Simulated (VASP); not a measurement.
# Ti2C (P-3m1) in VASP: equation of state

Aim: energy against volume of Ti2C in PBE, for its equilibrium volume and stiffness.

Everything below comes from runs of VASP 6.6.1. Logs are shortened: lines on timing, memory, paths and dates and some standing lists are left out, and cuts for length are marked.

## 1. The structure

The structure is trigonal, space group P-3m1 (No. 164). The conventional cell has a = 3.025 Å, b = 3.025 Å, c = 4.838 Å, α = 90.00°, β = 90.00°, γ = 120.00°. Ti (site symmetry 3m) is surrounded by 3 C at 2.10 Å. C (site symmetry -3m) is surrounded by 6 Ti at 2.10 Å.

The cell was built by a generator and needn't be a form met in nature.

## 2. Equation of state, PBE, 12.01 Å³/atom (volume scaled by 0.94)

The input, INCAR:

```
ALGO     = Normal         # electronic algorithm
EDIFF    = 1E-7           # SCF threshold, eV
ENCUT    = 520            # plane-wave cutoff, eV
GGA      = PE             # functional
ISIF     = 2              # what is computed and relaxed
ISMEAR   = -1             # smearing method
LASPH    = True           # aspherical terms in the spheres
LCHARG   = False          # write CHGCAR
LREAL    = False          # projectors in reciprocal space
LWAVE    = False          # write WAVECAR
NBANDS   = 21             # bands
NELM     = 100            # most SCF steps
PREC     = Accurate       # precision mode
SIGMA    = 0.05           # smearing width, eV
```

The input, KPOINTS:

```
k-points
0
Gamma
  10 10 6
```

The input, POSCAR:

```
Ti2C
1.0
    2.9629051237      0.0000000000      0.0000000000
   -1.4814476639      2.5659474449      0.0000000000
    0.0000000000      0.0000000000      4.7396196325
Ti C
2 1
Direct
    0.3333300000      0.6666700000      0.7593300000
    0.6666700000      0.3333300000      0.2406700000
    0.0000000000      0.0000000000      0.0000000000
```

Potentials or basis: VASP PAW PBE potentials, release 64 (Ti_sv, C).

Started as:

```
> cat potpaw_PBE.64/Ti_sv/POTCAR potpaw_PBE.64/C/POTCAR > POTCAR
> mpirun -np 1 vasp_std > vasp.out
```

OUTCAR:

```text
EDIFF = 1E-7
   ENCUT = 520
   GGA = PE
   ISIF = 2
   ISMEAR = -1
   LASPH = True
   LREAL = False
   NELM = 100
   PREC = Accurate

 Found    172 irreducible k-points:

 Following reciprocal coordinates:
            Coordinates               Weight
  0.000000  0.000000  0.000000      1.000000
  0.100000  0.000000  0.000000      4.000000
 -0.100000  0.100000  0.000000      2.000000
  0.200000  0.000000  0.000000      4.000000
 -0.200000  0.200000  0.000000      2.000000
  0.300000  0.000000  0.000000      4.000000
   k-points           NKPTS =    172   k-points in BZ     NKDIM =    172   number of bands    NBANDS=     21
   number of dos      NEDOS =    301   number of ions     NIONS =      3
   total plane-waves  NPLWV =  20736
   dimension x,y,z NGX =    24 NGY =   24 NGZ =   36
   dimension x,y,z NGXF=    48 NGYF=   48 NGZF=   72
   ions per type =               2   1
   NGX,Y,Z   is equivalent  to a cutoff of  13.47, 13.47, 12.63 a.u.
   NGXF,Y,Z  is equivalent  to a cutoff of  26.93, 26.93, 25.25 a.u.
 SYSTEM =  unknown system
   PREC   = accura    normal or accurate (medium, high low for compatibility)
   ISTART =      0    job   : 0-new  1-cont  2-samecut
   ICHARG =      2    charge: 1-file 2-atom 10-const
   ISPIN  =      1    spin polarized calculation?
   LNONCOLLINEAR =      F non collinear calculations
   LSORBIT =      F    spin-orbit coupling
   LASPH  =      T    aspherical Exc in radial PAW
   ENCUT  =  520.0 eV  38.22 Ry    6.18 a.u.   5.51  5.51  8.81*2*pi/ulx,y,z
   NELM   =    100;   NELMIN=  2; NELMDL= -5     # of ELM steps
   EDIFF  = 0.1E-06   stopping-criterion for ELM
   LREAL  =      F    real-space projection
   EDIFFG = 0.1E-05   stopping-criterion for IOM
   NSW    =      0    number of steps for IOM
   IBRION =     -1    ionic relax: 0-MD 1-quasi-New 2-CG
   NFREE  =      0    steps in history (QN), initial steepest desc. (CG)
   ISIF   =      2    stress and relaxation
   ISYM   =      2    0-nonsym 1-usesym 2-fastsym
   POTIM  = 0.5000    time-step for ionic-motion
   TEBEG  =    0.0;   TEEND  =   0.0 temperature during run
   PSTRESS=    0.0 pullay stress
   NELECT =      28.0000    total number of electrons
   NUPDOWN=      -1.0000    fix difference up-down
   EMIN   =  10.00;   EMAX   =-10.00  energy-range for DOS
   EFERMI =   0.00;   METHOD = LEGACY
   ISMEAR =    -1;   SIGMA  =   0.05  broadening in eV -4-tet -1-fermi 0-gaus
   EFERMI_NEDOS =   21; number of points for ismear=-14 and -15
   IALGO  =     38    algorithm
   IMIX   =      4    mixing-type and parameters
     AMIX     =   0.40;   BMIX     =  1.00
     AMIX_MAG =   1.60;   BMIX_MAG =  1.00
  volume/ion in A,a.u.               =      12.01        81.06
  Fermi-wavevector in a.u.,A,eV,Ry     =   1.505074  2.844177 30.820565  2.265248
  Thomas-Fermi vector in A             =   2.615970
   LORBIT       =      0    0 simple, 1 ext, 2 COOP (PROOUT), +10 PAW based schemes
   GGA     = PE    functional components
   LHFCALC =     F    Hartree Fock is set to
   AEXX    =    0.0000 exact exchange contribution
   IVDW    =     0    specifies the selected vdW correction
   LEPSILON=     F    determine dielectric tensor
   LRPA    =     F    only Hartree local field effects (RPA)
 non-spin polarized calculation
  energy-cutoff  :      520.00
  volume of cell :       36.03
 maximum number of plane-waves:       996
 NGX is ok and might be reduce to    24
   NGX = 11   NGY = 11   NGZ = 17

 number of electron      28.0000003 magnetization

 Free energy of the ion-electron system (eV)
  ---------------------------------------------------
  ext. energy  EPLUGINS =         0.00000000
  ---------------------------------------------------
  free energy    TOTEN  =       -26.49130014 eV

  energy without entropy =      -26.47574147  energy(sigma->0) =      -26.48352081

 E-fermi :   9.2539     XC(G=0): -12.3022

 val. band max:        9.2373725044   @ k =   0.2000   0.0000   0.0000
 cond. band min:       9.2625013404   @ k =  -0.2000   0.5000   0.3333
 fundamental gap:      0.0251288360
 Fermi energy:         9.2539337193

 k-point     1 :       0.0000    0.0000    0.0000
  band No.  band energies     occupation
      1     -47.1586      2.00000
      2     -47.0275      2.00000
      3     -23.8424      2.00000
      4     -23.1382      2.00000
      5     -23.1381      2.00000
      6     -23.1173      2.00000
[... 13 lines left out ...]
     20      12.0188      0.00000
     21      13.4113      0.00000

 k-point     2 :       0.1000    0.0000    0.0000
  band No.  band energies     occupation
      1     -47.1491      2.00000
      2     -47.0236      2.00000
      3     -23.8204      2.00000
      4     -23.1899      2.00000
      5     -23.1562      2.00000
      6     -23.1236      2.00000
[... 13 lines left out ...]
     20      12.2864      0.00000
     21      13.7976      0.00000

 k-point     3 :      -0.1000    0.1000    0.0000
  band No.  band energies     occupation
      1     -47.1491      2.00000
      2     -47.0236      2.00000
      3     -23.8204      2.00000
      4     -23.1899      2.00000
      5     -23.1562      2.00000
      6     -23.1236      2.00000
[... 13 lines left out ...]
     20      12.2863      0.00000
     21      13.7976      0.00000

 k-point     4 :       0.2000    0.0000    0.0000
  band No.  band energies     occupation
      1     -47.1233      2.00000
      2     -47.0141      2.00000
      3     -23.7600      2.00000
      4     -23.3222      2.00000
      5     -23.2143      2.00000
      6     -23.1996      2.00000
[... 13 lines left out ...]
     20      12.8778      0.00000
     21      14.4073      0.00000

 k-point     5 :      -0.2000    0.2000    0.0000
  band No.  band energies     occupation
      1     -47.1233      2.00000
      2     -47.0141      2.00000
      3     -23.7600      2.00000
      4     -23.3222      2.00000
      5     -23.2143      2.00000
      6     -23.1996      2.00000
[... 13 lines left out ...]
     20      12.8777      0.00000
     21      14.4073      0.00000

 k-point     6 :       0.3000    0.0000    0.0000
  band No.  band energies     occupation
      1     -47.0892      2.00000
      2     -47.0044      2.00000
      3     -23.6797      2.00000
      4     -23.4820      2.00000
      5     -23.3492      2.00000
      6     -23.2490      2.00000
[... 13 lines left out ...]
     20      13.3667      0.00000
     21      14.8246      0.00000

 [... further k-points ...]

------------------------ aborting loop because EDIFF is reached ----------------------------------------

  FORCE on cell =-STRESS in cart. coord.  units (eV):
  Direction    XX          YY          ZZ          XY          YZ          ZX
  --------------------------------------------------------------------------------------
  -------------------------------------------------------------------------------------
  Total        4.6820682      4.6819563      4.6400323     -0.0000763      0.0002263     -0.0003918
  in kB      208.1801523    208.1751807    206.3111000     -0.0033937      0.0100625     -0.0174195
  external PRESSURE =     207.5554776 kB  Pullay stress =       0.0000000 kB

 VOLUME and BASIS-vectors are now :
 -----------------------------------------------------------------------------
  energy-cutoff  :      520.00
  volume of cell :       36.03
      direct lattice vectors                 reciprocal lattice vectors
     2.962905124  0.000000000  0.000000000     0.337506588  0.194859153  0.000000000
    -1.481447664  2.565947445  0.000000000     0.000000000  0.389719595  0.000000000
     0.000000000  0.000000000  4.739619633     0.000000000  0.000000000  0.210987395

 POSITION                                       TOTAL-FORCE (eV/Angst)
 -----------------------------------------------------------------------------------
     -0.00001      1.71064      3.59894         0.000212     -0.000123     -0.715581
      1.48147      0.85531      1.14068        -0.000212      0.000123      0.715581
      0.00000      0.00000      0.00000         0.000000      0.000000      0.000000
 -----------------------------------------------------------------------------------
    total drift:                                0.000000      0.000000      0.000000

  FREE ENERGIE OF THE ION-ELECTRON SYSTEM (eV)
  ---------------------------------------------------
  free  energy   TOTEN  =       -26.4913001439 eV

  energy  without entropy=      -26.4757414731  energy(sigma->0) =      -26.48352081
```

It took 94 s on 1 thread of Intel Xeon Platinum 8259CL at 2.50GHz (Skylake/Cascade Lake), shared host; peak memory 0.24 GiB.

What came out:

```yaml
Free_energy: -26.4913 eV
Pressure: 20.8 GPa
Largest_force: 0.716 eV/Å
Band_gap_on_the_k_mesh: none (metal or under the smearing width)
```

## 3. Equation of state, PBE, 12.27 Å³/atom (volume scaled by 0.96)

The input, INCAR:

```
ALGO = Normal
EDIFF = 1E-7
ENCUT = 520
GGA = PE
ISIF = 2
ISMEAR = -1
LASPH = True
LCHARG = False
LREAL = False
LWAVE = False
NBANDS = 21
NELM = 60
PREC = Accurate
SIGMA = 0.05
```

KPOINTS is that of step 2.

The input, POSCAR:

```
Ti2C
1.0
    2.9837713402      0.0000000000      0.0000000000
   -1.4918807377      2.5840180927      0.0000000000
    0.0000000000      0.0000000000      4.7729983353
Ti C
2 1
Direct
    0.3333300000      0.6666700000      0.7593300000
    0.6666700000      0.3333300000      0.2406700000
    0.0000000000      0.0000000000      0.0000000000
```

Potentials or basis: VASP PAW PBE potentials, release 64 (Ti_sv, C).

Started as:

```
> cat potpaw_PBE.64/Ti_sv/POTCAR potpaw_PBE.64/C/POTCAR > POTCAR
> mpirun -np 1 vasp_std > vasp.out
```

OUTCAR:

```text
EDIFF = 1E-7
   ENCUT = 520
   GGA = PE
   ISIF = 2
   ISMEAR = -1
   LASPH = True
   LREAL = False
   NELM = 60
   PREC = Accurate

 Found    172 irreducible k-points:

 Following reciprocal coordinates:
            Coordinates               Weight
  0.000000  0.000000  0.000000      1.000000
  0.100000 -0.000000  0.000000      4.000000
 -0.100000  0.100000  0.000000      2.000000
[... 223 lines left out ...]
------------------------ aborting loop because EDIFF is reached ----------------------------------------

  FORCE on cell =-STRESS in cart. coord.  units (eV):
  Direction    XX          YY          ZZ          XY          YZ          ZX
  --------------------------------------------------------------------------------------
  -------------------------------------------------------------------------------------
  Total        3.5764782      3.5763852      3.5512909     -0.0000649      0.0002141     -0.0003706
  in kB      155.7090298    155.7049772    154.6124497     -0.0028276      0.0093217     -0.0161368
  external PRESSURE =     155.3421522 kB  Pullay stress =       0.0000000 kB

 VOLUME and BASIS-vectors are now :
 -----------------------------------------------------------------------------
  energy-cutoff  :      520.00
  volume of cell :       36.80
      direct lattice vectors                 reciprocal lattice vectors
     2.983771340  0.000000000  0.000000000     0.335146325  0.193496457  0.000000000
    -1.491880738  2.584018093  0.000000000     0.000000000  0.386994194  0.000000000
     0.000000000  0.000000000  4.772998335     0.000000000  0.000000000  0.209511910

 POSITION                                       TOTAL-FORCE (eV/Angst)
 -----------------------------------------------------------------------------------
     -0.00001      1.72269      3.62428         0.000201     -0.000116     -0.465517
      1.49190      0.86133      1.14872        -0.000201      0.000116      0.465517
      0.00000      0.00000      0.00000        -0.000000      0.000000      0.000000
 -----------------------------------------------------------------------------------
    total drift:                                0.000000      0.000000      0.000000

  FREE ENERGIE OF THE ION-ELECTRON SYSTEM (eV)
  ---------------------------------------------------
  free  energy   TOTEN  =       -26.5782795731 eV

  energy  without entropy=      -26.5624460191  energy(sigma->0) =      -26.57036280
```

OSZICAR:

```text
N       E                     dE             d eps       ncg     rms          rms(c)
DAV:   1     0.309593886558E+03    0.30959E+03   -0.14758E+04  7240   0.168E+03
DAV:   2     0.558495901135E+01   -0.30401E+03   -0.29479E+03  7387   0.468E+02
DAV:   3    -0.320418232524E+02   -0.37627E+02   -0.37036E+02 12223   0.140E+02
DAV:   4    -0.343437000581E+02   -0.23019E+01   -0.22971E+01  9037   0.342E+01
DAV:   5    -0.344633696330E+02   -0.11967E+00   -0.11965E+00 10421   0.629E+00    0.222E+01
DAV:   6    -0.268209744389E+02    0.76424E+01   -0.58497E+01  9475   0.615E+01    0.612E+00
DAV:   7    -0.265608881222E+02    0.26009E+00   -0.34335E+00 10924   0.170E+01    0.421E+00
DAV:   8    -0.265736424991E+02   -0.12754E-01   -0.28278E-01  8202   0.446E+00    0.646E-01
DAV:   9    -0.265754036818E+02   -0.17612E-02   -0.35679E-02 11152   0.154E+00    0.593E-01
DAV:  10    -0.265783594715E+02   -0.29558E-02   -0.64905E-03  8123   0.821E-01    0.809E-02
DAV:  11    -0.265782823163E+02    0.77155E-04   -0.81539E-04 11007   0.224E-01    0.629E-02
DAV:  12    -0.265782868834E+02   -0.45670E-05   -0.87072E-05  9713   0.926E-02    0.119E-02
DAV:  13    -0.265782797776E+02    0.71057E-05   -0.63721E-06 11046   0.307E-02    0.549E-03
DAV:  14    -0.265782796700E+02    0.10763E-06   -0.18890E-06 10097   0.145E-02    0.224E-03
DAV:  15    -0.265782795731E+02    0.96844E-07   -0.23490E-07  6148   0.455E-03
   1 F= -.26578280E+02 E0= -.26570363E+02  d E =-.158336E-01
```

stdout:

```text
POSCAR found type information on POSCAR TiC
 POSCAR found :  2 types and       3 ions
 scaLAPACK will be used
 LDA part: xc-table for (Slater+PW92), standard interpolation
 POSCAR, INCAR and KPOINTS ok, starting setup
 FFT: planning ... GRIDC
 FFT: planning ... GRID_SOFT
 FFT: planning ... GRID
 WAVECAR not read
 entering main loop
```

It took 1.8 min on 1 thread of Intel Xeon Platinum 8259CL at 2.50GHz (Skylake/Cascade Lake), shared host; peak memory 0.24 GiB.

Results:

- Free energy: -26.5783 eV
- Pressure: 15.5 GPa
- Largest force: 0.466 eV/Å
- Band gap on the k mesh: none (metal or under the smearing width)

## 4. Equation of state, PBE, 12.52 Å³/atom (volume scaled by 0.98)

The input, INCAR:

```
PREC = Accurate
ENCUT = 520
EDIFF = 1E-7
ISMEAR = -1
SIGMA = 0.05
LREAL = F
LASPH = T
NELM = 100
ALGO = Normal
ISIF = 2
LWAVE = F
LCHARG = F
GGA = PE
NBANDS = 21
```

The input, KPOINTS:

```
Automatic mesh
0
Gamma
  10 10 6
```

The input, POSCAR:

```
Ti2C
1.0
    3.0043497239      0.0000000000      0.0000000000
   -1.5021698955      2.6018394703      0.0000000000
    0.0000000000      0.0000000000      4.8059166055
Ti C
2 1
Direct
    0.3333300000      0.6666700000      0.7593300000
    0.6666700000      0.3333300000      0.2406700000
    0.0000000000      0.0000000000      0.0000000000
```

Started as:

```
> cat potpaw_PBE.64/Ti_sv/POTCAR potpaw_PBE.64/C/POTCAR > POTCAR
> mpirun -np 1 vasp_std > vasp.out
```

Wall time 1.8 min (1 thread of Intel Xeon Platinum 8259CL at 2.50GHz (Skylake/Cascade Lake), shared host); peak memory 0.24 GiB.

Results (log left out):

```yaml
Free_energy: -26.6414 eV
Pressure: 10.8 GPa
Largest_force: 0.235 eV/Å
Band_gap_on_the_k_mesh: none (metal or under the smearing width)
```

## 5. Equation of state, PBE, 13.03 Å³/atom (volume scaled by 1.02)

The input, INCAR:

```
SYSTEM = Ti2C
ALGO = Normal
EDIFF = 1E-7
ENCUT = 520
GGA = PE
ISIF = 2
ISMEAR = -1
LASPH = .TRUE.
LCHARG = .FALSE.
LREAL = .FALSE.
LWAVE = .FALSE.
NBANDS = 21
NELM = 100
PREC = Accurate
SIGMA = 0.05
```

The input, KPOINTS:

```
k-points
0
G
  10 10 6
  0 0 0
```

The input, POSCAR:

```
Ti2C
1.0
    3.0446813785      0.0000000000      0.0000000000
   -1.5223356561      2.6367676579      0.0000000000
    0.0000000000      0.0000000000      4.8704332517
Ti C
2 1
Direct
    0.3333300000      0.6666700000      0.7593300000
    0.6666700000      0.3333300000      0.2406700000
    0.0000000000      0.0000000000      0.0000000000
```

Started as:

```
> cat potpaw_PBE.64/Ti_sv/POTCAR potpaw_PBE.64/C/POTCAR > POTCAR
> mpirun -np 1 vasp_std > vasp.out
```

Run time: 1.7 min. Hardware: 1 thread of Intel Xeon Platinum 8259CL at 2.50GHz (Skylake/Cascade Lake), shared host; peak memory 0.25 GiB.

Results (log left out):

```yaml
Free_energy: -26.7047 eV
Pressure: 2.6 GPa
Largest_force: 0.175 eV/Å
Band_gap_on_the_k_mesh: none (metal or under the smearing width)
```

## 6. Equation of state, PBE, 13.29 Å³/atom (volume scaled by 1.04)

The input, INCAR:

```
SYSTEM = Ti2C
ALGO = Normal ; EDIFF = 1E-7
ENCUT = 520 ; GGA = PE
ISIF = 2 ; ISMEAR = -1
LASPH = .TRUE. ; LCHARG = .FALSE.
LREAL = .FALSE. ; LWAVE = .FALSE.
NBANDS = 21 ; NELM = 80
PREC = Accurate ; SIGMA = 0.05
```

KPOINTS is that of step 5.

The input, POSCAR:

```
Ti2C
1.0
    3.0644525908      0.0000000000      0.0000000000
   -1.5322212296      2.6538900056      0.0000000000
    0.0000000000      0.0000000000      4.9020603278
Ti C
2 1
Direct
    0.3333300000      0.6666700000      0.7593300000
    0.6666700000      0.3333300000      0.2406700000
    0.0000000000      0.0000000000      0.0000000000
```

Potentials or basis: VASP PAW PBE potentials, release 64 (Ti_sv, C).

Started as:

```
> cat potpaw_PBE.64/Ti_sv/POTCAR potpaw_PBE.64/C/POTCAR > POTCAR
> mpirun -np 1 vasp_std > vasp.out
```

Wall time 1.8 min (1 thread of Intel Xeon Platinum 8259CL at 2.50GHz (Skylake/Cascade Lake), shared host); peak memory 0.25 GiB.

The run converged. Its results:

* Free energy: -26.7086 eV
* Pressure: -1.0 GPa
* Largest force: 0.357 eV/Å
* Band gap on the k mesh: none (metal or under the smearing width)

## 7. Equation of state, PBE, 13.54 Å³/atom (volume scaled by 1.06)

The input, INCAR:

```
  ALGO = Normal
  EDIFF = 1E-7
  ENCUT = 520
  GGA = PE
  ISIF = 2
  ISMEAR = -1
  LASPH = True
  LCHARG = False
  LREAL = False
  LWAVE = False
  NBANDS = 21
  NELM = 100
  PREC = Accurate
  SIGMA = 0.05
```

The input, KPOINTS:

```
k-points
0
Gamma
  10 10 6
```

The input, POSCAR:

```
Ti2C
1.0
    3.0839719233      0.0000000000      0.0000000000
   -1.5419808636      2.6707942193      0.0000000000
    0.0000000000      0.0000000000      4.9332844839
Ti C
2 1
Direct
    0.3333300000      0.6666700000      0.7593300000
    0.6666700000      0.3333300000      0.2406700000
    0.0000000000      0.0000000000      0.0000000000
```

Started as:

```
> cat potpaw_PBE.64/Ti_sv/POTCAR potpaw_PBE.64/C/POTCAR > POTCAR
> mpirun -np 1 vasp_std > vasp.out
```

Run time: 2 min. Hardware: 1 thread of Intel Xeon Platinum 8259CL at 2.50GHz (Skylake/Cascade Lake), shared host; peak memory 0.26 GiB.

The run converged. Its results:

* Free energy: -26.6963 eV
* Pressure: -4.2 GPa
* Largest force: 0.525 eV/Å
* Band gap on the k mesh: none (metal or under the smearing width)

## 8. Equation of state, PBE

Potentials or basis: VASP PAW PBE potentials, release 64 (Ti_sv, C).

No new run: the results of the series are fitted here.

Results:

| Property | Result |
| --- | --- |
| Equilibrium volume | 13.22 Å³/atom |
| Bulk modulus at fixed shape and positions | 180 GPa |
| Pressure derivative of the bulk modulus | 3.9 |

Energy against volume, from the lowest point:
```
volume (Å³/atom)  energy (meV/atom)
          12.011              72.43
          12.267              43.44
          12.522              22.39
          12.778               8.57
          13.033               1.30
          13.289               0.00
          13.545               4.10
```

Caveat: the cell was scaled at fixed shape and fractional positions, which overstates the stiffness of a crystal with free parameters, most of all of layers and chains.
